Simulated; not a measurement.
Method: DFT PBE, scalar-relativistic, plane waves, PAW. Plane waves to 420 eV, an 8×8×4 mesh through Γ for the 6-atom cell and 0.01 eV Gaussian smearing; no spin polarisation.

Energies over the elements count from the elements' standard structures at the same level (F₂ as a molecule), with no fitted energy shifts.

Question: Find a candidate tetragonal narrow-gap semiconductor with formula GeF₂, with a gap near 0.2 eV, a formation energy near −1.76 eV/atom and a density near 2.48 g/cm³, in a cell of 6 atoms. Its symmetry should be P4_2/mmc (No. 131).

Answer: GeF₂, space group P4_2/mmc (No. 131). Ge has 4 F at 2.10 Å; around F on a site of symmetry mmm lie 2 Ge at 2.10 Å; around F on a site of symmetry -4m2 lie 2 Ge at 2.10 Å.

```cif
data_structure
_symmetry_space_group_name_H-M 'P4_2/mmc'
_symmetry_Int_Tables_number 131
_cell_length_a 4.2033
_cell_length_b 4.2033
_cell_length_c 8.3850
_cell_angle_alpha 90.000
_cell_angle_beta 90.000
_cell_angle_gamma 90.000
_cell_volume 148.14
loop_
_atom_site_label
_atom_site_type_symbol
_atom_site_symmetry_multiplicity
_atom_site_Wyckoff_symbol
_atom_site_fract_x
_atom_site_fract_y
_atom_site_fract_z
_atom_site_occupancy
Ge1 Ge 2 a 0.00000 0.00000 0.00000 1
F1 F 2 d 0.50000 0.00000 0.00000 1
F2 F 2 e 0.00000 0.00000 0.25000 1
```

The volume per atom is 24.69 Å³ and the density is 2.48 g/cm³. The formation energy is −1.764 eV/atom. The gap on the 8×8×4 mesh of the 6-atom cell is 0.24 eV.

The cell was found from a structure generator's guess, not taken from experiment. The answer needn't be unique; the calculation gave this one.

Kohn–Sham gaps at this level usually fall short of measured ones. Small gaps are read on the mesh alone, and bands can cross between its points. A structure relaxed within its symmetry needn't be a true minimum.

Wall-clock times with 6 atoms in the input, where recorded: PBE single point, 3.6 s; PBE cell relaxation (2 runs), 38 to 59 s each. They ran on one thread of Intel Xeon Platinum 8375C (Ice Lake). Launch command: `dft run input.yaml --threads 1 --pin off --max-ram 2048MiB --backend cpu --events-out ev --progress --plain --runs-dir out`. This isn't a like-for-like benchmark. The hosts were shared, and the program was a development build.
